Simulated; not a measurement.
The elements of this relaxed trial crystal are hidden behind letters.

```
lattice vectors (Å)
   3.0999    0.0000    0.0000
   0.0000    3.0999    0.0000
   0.0000    0.0000    8.7487
fractional positions
X 0.0000 0.0000 0.5000
Z 0.0000 0.0000 0.0000
Z 0.5000 0.5000 0.2566
Z 0.5000 0.5000 0.7434
Q 0.0000 0.0000 0.7462
Q 0.5000 0.5000 0.0000
Q 0.0000 0.0000 0.2538
Q 0.5000 0.5000 0.5000
```

These are results of DFT PBE, scalar-relativistic, plane waves, PAW, not measurements. Settings of the last relaxation (8-atom cell): 420 eV, 12×12×6 k points, Gaussian smearing of 0.10 eV, no spin polarisation.

| Quantity | Value |
| --- | --- |
| Space group | P4/mmm (No. 123) |
| Conventional cell | a = 3.100 Å, c = 8.749 Å |
| Volume per atom | 10.51 Å³ |
| Density | 12.77 g/cm³ |
| Energy over the elements | −1.07 eV/atom |
| Gap on the 12×12×6 mesh of the 8-atom cell | 0 eV (a metal) |

Energies are uncorrected and count from the elements' standard states at the same level.

Problem. X is a d-block element of period 4, Z is a d-block element of period 6 and Q is a p-block element of period 2. Which elements are they?

Solution. X = Ti, Z = Ta, Q = N, so the formula is Ta3TiN4. Density times volume gives a mean mass of 12.77 × 10.51/1.6605 = 80.8 u per atom, and this set has 80.8 u. Ti is surrounded by 6 N at 2.15–2.19 Å and 8 Ta at 3.06 Å; Ta on a site of symmetry 4/mmm has 6 N at 2.19–2.22 Å and 12 Ta at 3.10–3.14 Å; N on a site of symmetry 4mm is surrounded by 1 Ti at 2.15 Å and 5 Ta at 2.19–2.22 Å; 3 more sites not described. Other sets within the hints have nearly the same mass, so mass alone doesn't settle it; this one was computed.

These runs have no spin–orbit coupling, which can matter for Ta. Symmetry constrained the relaxation, so the result can be a saddle point. Another cell of Ta3TiN4 relaxed alike but with spin, in P-6m2, lies 128 meV/atom lower, so this cell isn't the stable form at this level.

Wall time of the runs with 8 atoms in the input, where recorded: PBE single point, 42 s; PBE cell relaxation (3 runs), 2.7 to 10 min each. They ran on one thread of AMD EPYC (Zen 3). Launch command: `dft run input.yaml --threads 1 --pin off --max-ram 2560MiB --backend cpu --events-out ev --progress --plain --runs-dir out`. The times give a sense of scale, and aren't a controlled comparison. The hosts were shared, so the times are rough. The program was a development build.
